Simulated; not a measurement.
# YTe (CsCl-type structure)

The computed numbers are results of r²SCAN, scalar-relativistic (no spin polarisation) in a plane-wave PAW code at 500 eV, 10×10×10 k-mesh, Gaussian smearing of 0.05 eV; PAW files: the program's generated set soft_2.

```
CELL_PARAMETERS angstrom
3.78600 0.00000 0.00000
0.00000 3.78600 0.00000
0.00000 0.00000 3.78600
ATOMIC_POSITIONS crystal
Y 0.00000 0.00000 0.00000
Te 0.50000 0.50000 0.50000
```

The start was a prototype's sites filled with these elements. The Crystallography Open Database lists the compound in space group Fm-3m (rock salt), so this is a trial structure.

Cell and atoms are those of this level's equilibrium.

The cell has space group Pm-3m (read at 0.01 Å). In it the stress is 0.00, 0.00, 0.00, 0.00, 0.00, 0.00 GPa and the largest force component 0.000 eV/Å. Each change below starts from this cell, without further relaxation. Stress is in GPa, positive in compression, in the order xx, yy, zz, yz, xz, xy; energies are counted from the cell above and are free energies with the smearing's entropy, which match forces and stress in a metal.

Question: What happens when atom 1 (Y) is moved by 0.05 Å along z?

Answer: The energy changes by 2.8 meV per cell, and the force on it along the shift is -0.111 eV/Å (−F/u = 2.23 eV/Å²). Stress: 0.05, 0.05, 0.04, 0.00, 0.00, 0.00.
| atom | Fx (eV/Å) | Fy | Fz |
| --- | --- | --- | --- |
| Y1 | 0.000 | 0.000 | -0.111 |
| Te2 | 0.000 | 0.000 | 0.111 |
In a harmonic crystal the energy would rise by −½F·u = ½ × 2.23 × 0.05² eV = 2.8 meV, which matches.

Question: A single strain component, atoms carried along, gave the stress 0.07, 0.01, 0.01, 0.32, 0.00, 0.00. Which component, and about how large?

Answer: An engineering strain of -2 % in yz; the energy changes by 1.0 meV per cell.

Question: All atoms and the cell are disturbed at random:
```
CELL_PARAMETERS angstrom
3.79623 0.00054 0.02113
0.00054 3.75865 -0.00060
0.02113 -0.00060 3.74562
ATOMIC_POSITIONS crystal
Y 0.99922 0.00146 0.99770
Te 0.50078 0.49854 0.50230
```
Give the energy change, the stress and the forces.

Answer: 5.3 meV per cell; stress 0.30, 1.32, 1.66, -0.01, -0.20, -0.01 GPa.
| atom | Fx (eV/Å) | Fy | Fz |
| --- | --- | --- | --- |
| Y1 | 0.011 | -0.027 | 0.041 |
| Te2 | -0.011 | 0.027 | -0.041 |

These numbers lack spin–orbit coupling. The cell is a metal with an odd number of electrons, and spin polarisation wasn't tried.

Cost: 4 timed runs behind this (r2SCAN single point; inputs of 2 atoms) needed 12 to 48 s of wall time each, on 2 threads of Arm Neoverse V2. Launch command: `dft run input.yaml --threads 2 --pin off --max-ram 2662MiB --backend cpu --events-out ev --progress --plain --runs-dir out`. The hosts were shared, so the times are rough. The program was a development build.
